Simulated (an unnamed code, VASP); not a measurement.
# Fe in VASP and in the unnamed code

INCAR

```
SYSTEM = Fe
ALGO = Normal
EDIFF = 1E-6
ENCUT = 520
GGA = PE
ISIF = 2
ISMEAR = -1
LASPH = .True.
LCHARG = .False.
LREAL = .False.
LWAVE = .False.
NBANDS = 15
NELM = 60
PREC = Accurate
SIGMA = 0.1
```

KPOINTS

```
k-points
0
Gamma
  17 17 9
  0 0 0
```

The input POSCAR:

```
Fe
1.0
    2.1596921986      0.0000000000      0.0000000000
   -1.0798460993      1.8703483083      0.0000000000
    0.0000000000      0.0000000000      3.4384777419
Fe
2
Direct
    0.3333333333      0.6666666667      0.2500000000
    0.6666666667      0.3333333333      0.7500000000
```

Input for the unnamed code:

```yaml
crystal:
  lattice:
    - [2.1596921986, 0.0, 0.0]
    - [-1.0798460993, 1.8703483083, 0.0]
    - [0.0, 0.0, 3.4384777419]
  atoms:
    - { symbol: Fe, position: [0.3333333333, 0.6666666667, 0.25] }
    - { symbol: Fe, position: [0.6666666667, 0.3333333333, 0.75] }
kpoints:
  mp_grid: { grid: [17, 17, 9] }
  band_path:
    path:
      - [0.0, 0.0, 0.0]
      - [0.5, 0.0, 0.0]
      - [0.3333333333, 0.3333333333, 0.0]
      - [0.0, 0.0, 0.0]
      - [0.0, 0.0, 0.5]
      - [0.5, 0.0, 0.5]
      - [0.3333333333, 0.3333333333, 0.5]
      - [0.0, 0.0, 0.5]
      - [0.5, 0.0, 0.5]
    npoints: 8
scf:
  occupations: { method: fermi_dirac, width: 0.1 }
hamiltonian:
  xc: pbe
  pseudopotentials: { kind: all_electron, lapw: { basis_error: 0.001 } }
output:
  forces: true
  stress: true
  eigenvalues: true
  populations: true
  dos: { projected: true, de: 0.2, e_range: [-14, 8] }
```

Change from the starting cell: volume scaled by 0.68, LAPW.

Alike in both runs: task single point; functional PBE; k mesh 17 × 17 × 9; occupations fermi-dirac, width 0.1 eV; no spin polarisation.

|  | VASP | unnamed code |
| --- | --- | --- |
| version | VASP 6.6.1 | unnamed code |
| potentials or method | VASP PAW PBE potentials, release 64 (Fe) | all-electron LAPW, scalar-relativistic |
| plane-wave cutoff (eV) | 520 | see its input |

|  | VASP | unnamed code | unnamed code less VASP |
| --- | --- | --- | --- |
| pressure (GPa) | 264.5 | 264.3 | -0.23 |
| largest component of the traceless stress (GPa) | 0.53 | 0.03 | -0.504 |

The unnamed code ran all-electron here, so the differences hold the error of VASP's frozen core and of both bases.

Caveats: the cell as given lies far from equilibrium; so large a pressure means that the cell lies far from this level's equilibrium, or that cutoff or potentials fall short (VASP); the run has no spin polarisation. Spin polarisation is off, so any magnetic state and its effect on volume and gap are missing.

Time and hardware:

|  | VASP | unnamed code |
| --- | --- | --- |
| wall time | not given | 47 s |
| run on | 1 core | 1 thread |
| processor | Intel Xeon 6975P-C (Granite Rapids) | Arm Neoverse V1 |
| launch command | `mpirun -np 1 vasp_std > vasp.out` | `dft run input.yaml --threads 1 --pin off --max-ram 2048MiB --backend cpu --events-out ev --progress --plain --runs-dir out` |

Each run was timed once on a host shared with other jobs, which can slow it. A run may also have computed things that aren't shown. The unnamed code was a development build. These times show the scale of the cost.
